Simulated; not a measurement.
Is this Be2CdS3 structure stable?

The structure comes from a generated guess, relaxed at this level; another structure or a mixture of phases may lie lower.

All numbers below come from DFT PBE, scalar-relativistic, plane waves, PAW. Settings of the last relaxation (12-atom cell): 420 eV, 6×6×4 k points, Gaussian smearing of 0.02 eV, no spin polarisation.

```yaml
crystal:
  lattice:
    - [1.80771, -9.76640, 0.00000]
    - [1.80771, 9.76640, 0.00000]
    - [0.00000, 0.00000, 6.13201]
  atoms:
    - { symbol: Be, position: [0.22075, 0.77925, 0.05469] }
    - { symbol: Be, position: [0.44255, 0.55745, 0.44900] }
    - { symbol: Be, position: [0.77925, 0.22075, 0.55469] }
    - { symbol: Be, position: [0.55745, 0.44255, 0.94900] }
    - { symbol: Cd, position: [0.88989, 0.11011, 0.94765] }
    - { symbol: Cd, position: [0.11011, 0.88989, 0.44765] }
    - { symbol: S, position: [0.88838, 0.11162, 0.52728] }
    - { symbol: S, position: [0.11162, 0.88838, 0.02728] }
    - { symbol: S, position: [0.24038, 0.75962, 0.41067] }
    - { symbol: S, position: [0.53791, 0.46209, 0.61077] }
    - { symbol: S, position: [0.75962, 0.24038, 0.91067] }
    - { symbol: S, position: [0.46209, 0.53791, 0.11077] }
```

The zero of energy is the elements' standard structures at the same level; no fitted shifts are applied.

Problem. These tests were run: energy against the elements; phonons on a 2×2×1 q mesh. What do they show?

Solution.

| test | result |
| --- | --- |
| energy against the elements | −0.835 eV/atom |
| phonons on a 2×2×1 q mesh | no imaginary mode on the mesh |

It fails none of these tests. Whether a mixture of other phases lies lower isn't tested here.

The reference form of S is held partly by dispersion forces, which this level lacks. The run for the phonons used a 6×6×4 k mesh.

Wall times, where recorded: PBE single point (12 atoms), 9.1 s; PBE cell relaxation (12 atoms), 24 s; PBE phonon run, 39 min. They ran on 4 threads of Arm Neoverse V2. Launch command: `dft run input.yaml --threads 4 --pin off --max-ram 8192MiB --backend cpu --events-out ev --progress --plain --runs-dir out`. This isn't a like-for-like benchmark. The hosts were shared with other jobs. The program was a development build.
